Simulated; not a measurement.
Method: DFT PBE, scalar-relativistic, plane waves, PAW. Settings: cutoff 420 eV, Γ-centred meshes spaced at most about 0.3 Å⁻¹, and about 0.25 Å⁻¹ or finer for metals (2π included), Gaussian smearing. No spin polarisation.

Temperature and zero-point effects are left out.

**Question.** Which of these relaxed structures of TaAl₂N₃ is the lowest in energy?
A. Space group P-3m1 (No. 164), trigonal, a = 2.898 Å, c = 7.616 Å. Ta is surrounded by 6 N at 2.25 Å, 6 Ta at 2.90 Å and 6 Al at 3.12 Å; Al is surrounded by 6 N at 2.02–2.05 Å, 9 Al at 2.89–2.90 Å and 3 Ta at 3.12 Å; N on a site of symmetry 3m has 3 Al at 2.02 Å and 3 Ta at 2.25 Å; around N on a site of symmetry -3m lie 6 Al at 2.05 Å.
B. Space group I4/mmm (No. 139), tetragonal, a = 2.977 Å, c = 12.918 Å. Around Ta lie 4 N at 2.11 Å, 2 N at 2.25 Å, 4 Ta at 2.98 Å and 8 Al at 3.05 Å; Al is surrounded by 6 N at 2.00–2.21 Å, 8 Al at 2.93–2.98 Å and 4 Ta at 3.05 Å; around N on a site of symmetry 4mm lie 5 Al at 2.00–2.11 Å and 1 Ta at 2.25 Å; around N on a site of symmetry 4/mmm lie 4 Ta at 2.11 Å and 2 Al at 2.21 Å.
C. Space group P-6m2 (No. 187), hexagonal, a = 2.892 Å, c = 8.064 Å. Around Ta lie 6 N at 2.22 Å, 2 Al at 2.74 Å and 6 Ta at 2.89 Å; Al is surrounded by 6 N at 2.10–2.11 Å, 1 Al at 2.59 Å and 1 Ta at 2.74 Å; around N on a site of symmetry -6m2 lie 6 Al at 2.11 Å; N on a site of symmetry 3m is surrounded by 3 Al at 2.10 Å and 3 Ta at 2.22 Å.
D. Space group P6/mmm (No. 191), hexagonal, a = 5.007 Å, c = 2.743 Å. Around Ta lie 6 N at 2.50 Å, 2 Ta at 2.74 Å and 12 Al at 3.20 Å; Al is surrounded by 6 N at 1.99 Å, 5 Al at 2.74–2.89 Å and 6 Ta at 3.20 Å; N has 4 Al at 1.99 Å, 4 N at 2.50 Å and 2 Ta at 2.50 Å.

**Answer.** A. The next of these, B, lies 196 meV/atom higher. Counting N atoms around Al and Ta (those within 1.25 times the shortest such distance or 1.15 times the sum of covalent radii): A has Ta 6, Al 6; B has Ta 6, Al 6; C has Ta 6, Al 6; D has Ta 6, Al 6. All come from invented guesses. Shaken at random and relaxed again, C falls into a cell with space group R3m (No. 160), 0.40 eV/atom lower and the lowest form computed, so it is a saddle point or a shallow minimum.

These runs have no spin–orbit coupling, which can matter for Ta. Cells without such a test can be saddle points. Some types were kept out of the candidates beforehand, so the set may lack a known form.
